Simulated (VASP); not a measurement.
# Si14Ni3H (an interface model) in VASP: work function with PBE

Aim: the work function of Si14Ni3H (an interface model) with PBE.

All numbers are computed with VASP 6.6.1; they aren't measurements. Logs are shortened: lines on timing, memory, paths and dates and some standing lists are left out, and cuts for length are marked.

## Step 1: Starting point

The cell holds a interface, 18 atoms: a = 3.867 Å, b = 3.867 Å, c = 33.735 Å, α = 90.00°, β = 90.00°, γ = 120.00°.

The cell was built by a generator and needn't be a form met in nature.

## Step 2: Work function, PBE

File INCAR:

```
SYSTEM = Si14Ni3H
PREC     = Accurate       ! precision mode
ENCUT    = 520            ! plane-wave cutoff, eV
EDIFF    = 1E-6           ! SCF threshold, eV
ISMEAR   = 1              ! smearing method
SIGMA    = 0.1            ! smearing width, eV
LREAL    = .FALSE.        ! projectors in reciprocal space
LASPH    = .TRUE.         ! aspherical terms in the spheres
NELM     = 120            ! most SCF steps
ALGO     = Normal         ! electronic algorithm
ISIF     = 2              ! what is computed and relaxed
LWAVE    = .FALSE.        ! write WAVECAR
LCHARG   = .TRUE.         ! write CHGCAR
LDIPOL   = .TRUE.       
IDIPOL   = 3            
DIPOL    = 0.5 0.5 0.530
GGA      = PE             ! functional
LVHAR    = .TRUE.       
LVACPOTAV= .TRUE.       
KPAR     = 4
```

File KPOINTS:

```
Automatic mesh
0
G
  10 10 1
  0 0 0
```

File POSCAR:

```
Si14Ni3H                                
1.0
    3.8668983000      0.0000000000      0.0000000000
   -1.9334491000      3.3488322000      0.0000000000
    0.0000000000      0.0000000000     33.7346125700
  Si              Ni              H             
    14     3     1
Direct
     0.0000000000000000    1.0000000000000000    0.2222427745264841
     0.6666669999999968    0.3333330000000032    0.2447315673324983
     0.6666669999999968    0.3333330000000032    0.3147127925259976
     0.3333330000000032    0.6666669999999968    0.3380466663777100
     0.3333330000000032    0.6666669999999968    0.4081977211197486
     0.0000000000000000    0.0000000000000000    0.4315444110713103
     0.0000000000000000    0.0000000000000000    0.5018390664056601
     0.6666669999999968    0.3333330000000032    0.5249066927090854
     0.6666669999999968    0.3333330000000032    0.5946947731606717
     0.0000000000000000    0.0000000000000000    0.6362871319650695
     0.3333340000000007    0.6666659999999993    0.6859943520117404
     0.6666669999999968    0.3333330000000032    0.7302097412144580
     1.0000000000000000    0.0000000000000000    0.7787901462153557
     0.3333340000000007    0.6666659999999993    0.8202987936338102
     0.3333340000000007    0.6666659999999993    0.6186445769710948
     1.0000000000000000    0.0000000000000000    0.7080099455841001
     0.6666669999999968    0.3333330000000032    0.7986824641777375
     0.0000000000000000    0.0000000000000000    0.1776642429974807
```

Potentials or basis: VASP PAW PBE potentials, release 64 (Si, Ni, H).

The run is started by

```
cat potpaw_PBE.64/Si/POTCAR potpaw_PBE.64/Ni/POTCAR potpaw_PBE.64/H/POTCAR > POTCAR
mpirun -np 4 vasp_std > vasp.out
```

OUTCAR:

```text
SYSTEM = Si14Ni3H
   PREC = Accurate
   ENCUT = 520
   EDIFF = 1E-6
   ISMEAR = 1
   LREAL = .FALSE.
   LASPH = .TRUE.
   NELM = 120
   ISIF = 2
   GGA = PE

 ion  position               nearest neighbor table
   1  0.000  0.000  0.222-  18 1.50   2 2.36   2 2.36   2 2.36
   2  0.667  0.333  0.245-   1 2.36   1 2.36   1 2.36   3 2.36
   3  0.667  0.333  0.315-   2 2.36   4 2.37   4 2.37   4 2.37
   4  0.333  0.667  0.338-   5 2.37   3 2.37   3 2.37   3 2.37
   5  0.333  0.667  0.408-   4 2.37   6 2.37   6 2.37   6 2.37
   6  0.000  0.000  0.432-   5 2.37   5 2.37   5 2.37   7 2.37
   7  0.000  0.000  0.502-   8 2.36   8 2.36   8 2.36   6 2.37
   8  0.667  0.333  0.525-   9 2.35   7 2.36   7 2.36   7 2.36
   9  0.667  0.333  0.595-   8 2.35  15 2.37  15 2.37  15 2.37  10 2.64  10 2.64  10 2.64
  10  0.000  0.000  0.636-  15 2.31  15 2.31  15 2.31  16 2.42   9 2.64   9 2.64   9 2.64  11 2.79
                            11 2.79  11 2.79
  11  0.333  0.667  0.686-  15 2.27  16 2.35  16 2.35  16 2.35  12 2.68  12 2.68  12 2.68  10 2.79
                            10 2.79  10 2.79
  12  0.667  0.333  0.730-  17 2.31  16 2.35  16 2.35  16 2.35  11 2.68  11 2.68  11 2.68  13 2.77
                            13 2.77  13 2.77
  13  0.000  0.000  0.779-  17 2.33  17 2.33  17 2.33  16 2.39  14 2.64  14 2.64  14 2.64  12 2.77
                            12 2.77  12 2.77
  14  0.333  0.667  0.820-  17 2.35  17 2.35  17 2.35  13 2.64  13 2.64  13 2.64
  15  0.333  0.667  0.619-  11 2.27  10 2.31  10 2.31  10 2.31   9 2.37   9 2.37   9 2.37
  16  0.000  0.000  0.708-  11 2.35  11 2.35  11 2.35  12 2.35  12 2.35  12 2.35  13 2.39  10 2.42

  17  0.667  0.333  0.799-  12 2.31  13 2.33  13 2.33  13 2.33  14 2.35  14 2.35  14 2.35
  18  0.000  0.000  0.178-   1 1.50

  LATTYP: Found a hexagonal cell.
 ALAT       =     3.8668983000
 C/A-ratio  =     8.7239461586

  Lattice vectors:

 A1 = (   3.8668983000,   0.0000000000,   0.0000000000)
 A2 = (  -1.9334491000,   3.3488322000,   0.0000000000)
 A3 = (   0.0000000000,   0.0000000000,  33.7346125700)

Analysis of symmetry for initial positions (statically):
=====================================================================
 Subroutine PRICEL returns:
 Original cell was already a primitive cell.

 Routine SETGRP: Setting up the symmetry group for a
 hexagonal supercell.

 Subroutine GETGRP returns: Found  6 space group operations
 (whereof  6 operations were pure point group operations)
 out of a pool of 24 trial point group operations.

The static configuration has the point symmetry C_3v.

Analysis of symmetry for dynamics (positions and initial velocities):
=====================================================================
 Subroutine PRICEL returns:
 Original cell was already a primitive cell.

 Routine SETGRP: Setting up the symmetry group for a
 hexagonal supercell.

 Subroutine GETGRP returns: Found  6 space group operations
 (whereof  6 operations were pure point group operations)
 out of a pool of 24 trial point group operations.

The dynamic configuration has the point symmetry C_3v.

 Subroutine INISYM returns: Found  6 space group operations
 (whereof  6 operations are pure point group operations),
 and found     1 'primitive' translations

----------------------------------------------------------------------------------------

                                     Primitive cell

  volume of cell :     436.8495

  direct lattice vectors                    reciprocal lattice vectors
     3.866898300  0.000000000  0.000000000     0.258605198  0.149305775  0.000000000
    -1.933449100  3.348832200  0.000000000     0.000000000  0.298611558  0.000000000
     0.000000000  0.000000000 33.734612570     0.000000000  0.000000000  0.029643145

  length of vectors
     3.866898300  3.866898308 33.734612570     0.298611558  0.298611558  0.029643145

  position of ions in fractional coordinates (direct lattice)
     0.000000000  0.000000000  0.222242775
     0.666667000  0.333333000  0.244731567
     0.666667000  0.333333000  0.314712793
     0.333333000  0.666667000  0.338046666
     0.333333000  0.666667000  0.408197721
     0.000000000  0.000000000  0.431544411
[... 10 lines left out ...]
     0.666667000  0.333333000  0.798682464
     0.000000000  0.000000000  0.177664243

  ion indices of the primitive-cell ions
   primitive index   ion index
                 1           1
                 2           2
                 3           3
                 4           4
                 5           5
                 6           6
[... 10 lines left out ...]
                17          17
                18          18

----------------------------------------------------------------------------------------

 KPOINTS: Automatic mesh

Automatic generation of k-mesh.
 Grid dimensions read from file:
 generate k-points for:   10   10    1

 Generating k-lattice:

  Cartesian coordinates                     Fractional coordinates (reciprocal lattice)
     0.025860520  0.014930578  0.000000000     0.100000000 -0.000000000  0.000000000
     0.000000000  0.029861156  0.000000000     0.000000000  0.100000000  0.000000000
     0.000000000  0.000000000  0.029643145     0.000000000  0.000000000  1.000000000

  Length of vectors
     0.029861156  0.029861156  0.029643145

  Shift w.r.t. Gamma in fractional coordinates (k-lattice)
     0.000000000  0.000000000  0.000000000

 Subroutine IBZKPT returns following result:
 ===========================================

 Found     14 irreducible k-points:

 Following reciprocal coordinates:
            Coordinates               Weight
  0.000000  0.000000  0.000000      1.000000
  0.100000  0.000000  0.000000      6.000000
  0.200000  0.000000  0.000000      6.000000
  0.300000  0.000000  0.000000      6.000000
  0.400000  0.000000  0.000000      6.000000
  0.500000  0.000000  0.000000      3.000000
  0.100000  0.100000  0.000000      6.000000
  0.200000  0.100000  0.000000     12.000000
  0.300000  0.100000  0.000000     12.000000
  0.400000  0.100000  0.000000     12.000000
  0.200000  0.200000  0.000000      6.000000
  0.300000  0.200000  0.000000     12.000000
  0.400000  0.200000  0.000000      6.000000
  0.300000  0.300000  0.000000      6.000000
   k-points           NKPTS =     14   k-points in BZ     NKDIM =     14   number of bands    NBANDS=     53
   number of dos      NEDOS =    301   number of ions     NIONS =     18
   total plane-waves  NPLWV = 226800
   dimension x,y,z NGX =    30 NGY =   30 NGZ =  252
   dimension x,y,z NGXF=    60 NGYF=   60 NGZF=  504
   ions per type =              14   3   1
   NGX,Y,Z   is equivalent  to a cutoff of  12.90, 12.90, 12.42 a.u.
   NGXF,Y,Z  is equivalent  to a cutoff of  25.80, 25.80, 24.84 a.u.
 SYSTEM =  Si14Ni3H
   PREC   = accura    normal or accurate (medium, high low for compatibility)
   ISTART =      0    job   : 0-new  1-cont  2-samecut
   ICHARG =      2    charge: 1-file 2-atom 10-const
   ISPIN  =      1    spin polarized calculation?
   LNONCOLLINEAR =      F non collinear calculations
   LSORBIT =      F    spin-orbit coupling
   LASPH  =      T    aspherical Exc in radial PAW
   ENCUT  =  520.0 eV  38.22 Ry    6.18 a.u.   7.19  7.19 62.72*2*pi/ulx,y,z
   NELM   =    120;   NELMIN=  2; NELMDL= -5     # of ELM steps
   EDIFF  = 0.1E-05   stopping-criterion for ELM
   LREAL  =      F    real-space projection
   EDIFFG = 0.1E-04   stopping-criterion for IOM
   NSW    =      0    number of steps for IOM
   IBRION =     -1    ionic relax: 0-MD 1-quasi-New 2-CG
   NFREE  =      0    steps in history (QN), initial steepest desc. (CG)
   ISIF   =      2    stress and relaxation
   ISYM   =      2    0-nonsym 1-usesym 2-fastsym
   POTIM  = 0.5000    time-step for ionic-motion
   TEBEG  =    0.0;   TEEND  =   0.0 temperature during run
   PSTRESS=    0.0 pullay stress
   NELECT =      87.0000    total number of electrons
   NUPDOWN=      -1.0000    fix difference up-down
   EMIN   =  10.00;   EMAX   =-10.00  energy-range for DOS
   EFERMI =   0.00;   METHOD = LEGACY
   ISMEAR =     1;   SIGMA  =   0.10  broadening in eV -4-tet -1-fermi 0-gaus
   EFERMI_NEDOS =   21; number of points for ismear=-14 and -15
   IALGO  =     38    algorithm
   IMIX   =      4    mixing-type and parameters
     AMIX     =   0.40;   BMIX     =  1.00
     AMIX_MAG =   1.60;   BMIX_MAG =  1.00
  volume/ion in A,a.u.               =      24.27       163.78
  Fermi-wavevector in a.u.,A,eV,Ry     =   0.956028  1.806631 12.435583  0.913990
  Thomas-Fermi vector in A             =   2.084919
   LORBIT       =      0    0 simple, 1 ext, 2 COOP (PROOUT), +10 PAW based schemes
   GGA     = PE    functional components
   LHFCALC =     F    Hartree Fock is set to
   AEXX    =    0.0000 exact exchange contribution
   IVDW    =     0    specifies the selected vdW correction
   LEPSILON=     F    determine dielectric tensor
   LRPA    =     F    only Hartree local field effects (RPA)
 non-spin polarized calculation
 Methfessel and Paxton  Order N= 1 SIGMA  =   0.10
  energy-cutoff  :      520.00
  volume of cell :      436.85
 maximum number of plane-waves:     11823
 NGX is ok and might be reduce to    30
   NGX = 15   NGY = 15   NGZ =125

 dipolmoment           0.000000      0.000000     -0.033796 electrons x Angstroem

 number of electron      87.0000002 magnetization

 dipolmoment           0.000000      0.000000      0.018944 electrons x Angstroem

 Free energy of the ion-electron system (eV)
  ---------------------------------------------------
  ext. energy  EPLUGINS =         0.00000000
  ---------------------------------------------------
  free energy    TOTEN  =       -97.68780005 eV

  energy without entropy =      -97.68885230  energy(sigma->0) =      -97.68815080

 E-fermi :   3.4613     XC(G=0):  -7.2576

 val. band max:        3.3894780633   @ k =   0.2000   0.2000   0.0000
 cond. band min:       3.4616974472   @ k =   0.4000   0.2000   0.0000
 fundamental gap:      0.0722193839
 Fermi energy:         3.4612833593

 k-point     1 :       0.0000    0.0000    0.0000
  band No.  band energies     occupation
      1      -9.7287      2.00000
      2      -8.8179      2.00000
      3      -8.5695      2.00000
      4      -8.1763      2.00000
      5      -7.6652      2.00000
      6      -7.2920      2.00000
[... 45 lines left out ...]
     52       5.4296     -0.00000
     53       5.6769      0.00000

 k-point     2 :       0.1000    0.0000    0.0000
  band No.  band energies     occupation
      1      -9.6005      2.00000
      2      -8.6937      2.00000
      3      -8.4547      2.00000
      4      -8.0625      2.00000
      5      -7.5500      2.00000
      6      -7.1728      2.00000
[... 664 lines left out ...]
 k-point    14 :       0.3000    0.3000    0.0000
  band No.  band energies     occupation
      1      -6.4891      2.00000
      2      -5.9296      2.00000
      3      -5.8369      2.00000
      4      -5.6504      2.00000
      5      -5.5225      2.00000
      6      -5.4930      2.00000
[... 45 lines left out ...]
     52       6.4053      0.00000
     53       6.6544      0.00000

------------------------ aborting loop because EDIFF is reached ----------------------------------------

  FORCE on cell =-STRESS in cart. coord.  units (eV):
  Direction    XX          YY          ZZ          XY          YZ          ZX
  --------------------------------------------------------------------------------------
  -------------------------------------------------------------------------------------
  Total       -2.5023132     -2.5023132      0.1169535     -0.0000000      0.0000000      0.0000000
  in kB       -9.1774153     -9.1774155      0.4289355     -0.0000001      0.0000000      0.0000000
  external PRESSURE =      -5.9752984 kB  Pullay stress =       0.0000000 kB

 VOLUME and BASIS-vectors are now :
 -----------------------------------------------------------------------------
  energy-cutoff  :      520.00
  volume of cell :      436.85
      direct lattice vectors                 reciprocal lattice vectors
     3.866898300  0.000000000  0.000000000     0.258605198  0.149305775  0.000000000
    -1.933449100  3.348832200  0.000000000     0.000000000  0.298611558  0.000000000
     0.000000000  0.000000000 33.734612570     0.000000000  0.000000000  0.029643145

 POSITION                                       TOTAL-FORCE (eV/Angst)
 -----------------------------------------------------------------------------------
      0.00000      0.00000      7.49727         0.000000     -0.000000     -0.018870
      1.93345      1.11628      8.25592         0.000000      0.000000     -0.010063
      1.93345      1.11628     10.61671        -0.000000      0.000000      0.014700
     -0.00000      2.23256     11.40387         0.000000     -0.000000      0.011553
     -0.00000      2.23256     13.77039         0.000000     -0.000000      0.004013
      0.00000      0.00000     14.55798         0.000000     -0.000000      0.003231
[... 10 lines left out ...]
      1.93345      1.11628     26.94324         0.000000     -0.000000     -0.000350
      0.00000      0.00000      5.99343         0.000000     -0.000000     -0.008405
 -----------------------------------------------------------------------------------
    total drift:                               -0.000470      0.000272     -0.003155

  FREE ENERGIE OF THE ION-ELECTRON SYSTEM (eV)
  ---------------------------------------------------
  free  energy   TOTEN  =       -97.6878000532 eV

  energy  without entropy=      -97.6888522984  energy(sigma->0) =      -97.68815080

 vacuum level on the upper side and lower side of the slab         8.010         7.745
```

It took 11 min on 4 MPI ranks of Intel Xeon 6975P-C (Granite Rapids), shared host; peak memory 0.61 GiB.

Results:

* Free energy: -97.6878 eV
* Largest force: 0.019 eV/Å
* Band gap on the k mesh: none (metal or under the smearing width)
* Work function of the upper face: 4.55 eV
* Work function of the lower face: 4.28 eV

Forces in eV/Å, atoms in the order of the input:
```
Si   0.000  0.000 -0.019
Si   0.000  0.000 -0.010
Si   0.000  0.000  0.015
Si   0.000  0.000  0.012
Si   0.000  0.000  0.004
Si   0.000  0.000  0.003
Si   0.000  0.000 -0.011
Si   0.000  0.000 -0.003
Si   0.000  0.000  0.007
Si   0.000  0.000  0.003
Si   0.000  0.000 -0.002
Si   0.000  0.000  0.002
Si   0.000  0.000  0.001
Si   0.000  0.000  0.001
Ni   0.000  0.000 -0.003
Ni   0.000  0.000  0.010
Ni   0.000  0.000  0.000
H    0.000  0.000 -0.008
```

Levels at points of the mesh, in eV from the Fermi level:
```tsv
k point	band 40	band 41	band 42	band 43	band 44	band 45	band 46	band 47	band 48	band 49
(0.00, 0.00, 0.00)	0.25	0.52	0.52	0.89	1.17	1.33	1.56	1.58	1.58	1.70
(0.50, 0.00, 0.00)	-2.00	-1.77	-1.63	-1.54	-0.70	0.15	0.47	0.51	0.89	0.93
```
